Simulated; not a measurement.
# Ca3SnO: the cell at several levels of theory

An exercise on one series of results from a longer session: the logs are not shown, and one member is left open.

Program: an electronic-structure code. PAW datasets, plane waves, zero pressure. (Calculated; spin-unpolarised; the phase may be known or hypothetical.)

**Starting point**

This is the cell as the run starts from it, not yet at rest; its lengths are not the crystal's.

It is cubic, Pm-3m (No. 221); conventional cell a = 4.568 Å, 19.06 Å³ an atom. Sn has 12 Ca at 3.23 Å; O has 6 Ca at 2.28 Å; Ca has 2 O at 2.28 Å and 4 Sn at 3.23 Å.

Coordinates:

```
CELL_PARAMETERS angstrom
4.56759 0.00000 0.00000
0.00000 4.56759 0.00000
0.00000 0.00000 4.56759
ATOMIC_POSITIONS crystal
Sn 0.00000 0.00000 0.00000
O 0.50000 0.50000 0.50000
Ca 0.50000 0.50000 0.00000
Ca 0.50000 0.00000 0.50000
Ca 0.00000 0.50000 0.50000
```

Set-up of the first run:

The input, input.yaml:

```yaml
crystal:
  lattice:
    - [4.56759032, 0.0, 0.0]
    - [0.0, 4.56759032, 0.0]
    - [0.0, 0.0, 4.56759032]
  atoms:
    - { symbol: Sn, position: [0.0, 0.0, 0.0] }
    - { symbol: O, position: [0.5, 0.5, 0.5] }
    - { symbol: Ca, position: [0.5, 0.5, 0.0] }
    - { symbol: Ca, position: [0.5, 0.0, 0.5] }
    - { symbol: Ca, position: [0.0, 0.5, 0.5] }
kpoints:
  mp_grid: { grid: [6, 6, 6] }
hamiltonian:
  xc: pbe
scf:
  occupations: { method: fermi_dirac, width: 0.02 }
relax:
  f_tol: 0.005
  cell: {}
```

Steps of the session up to this table: PBE: cell and atoms; Relaxing with r2SCAN; PBEsol: cell and atoms; LDA: cell and atoms.

One table of the session follows, with a row left open; its other results are not shown here.

It belongs to the step «The cells side by side». 

```
 level  a (Å)  volume (Å³/atom)
   PBE  4.843            22.713
r2SCAN  4.817            22.361
PBEsol  4.775            21.780
   LDA      ?                 ?
```

**Question.** Estimate the row for LDA.

The run gave: a (Å): 4.705; volume (Å³/atom): 20.835. In the column «a (Å)» it is the lowest.

The volume runs from LDA (least) to PBE (most), a spread of 9.0 %, or 2.9 % in length if all axes shared it alike.

Limits of these values: Warnings in the runs' records: band table not solved further.
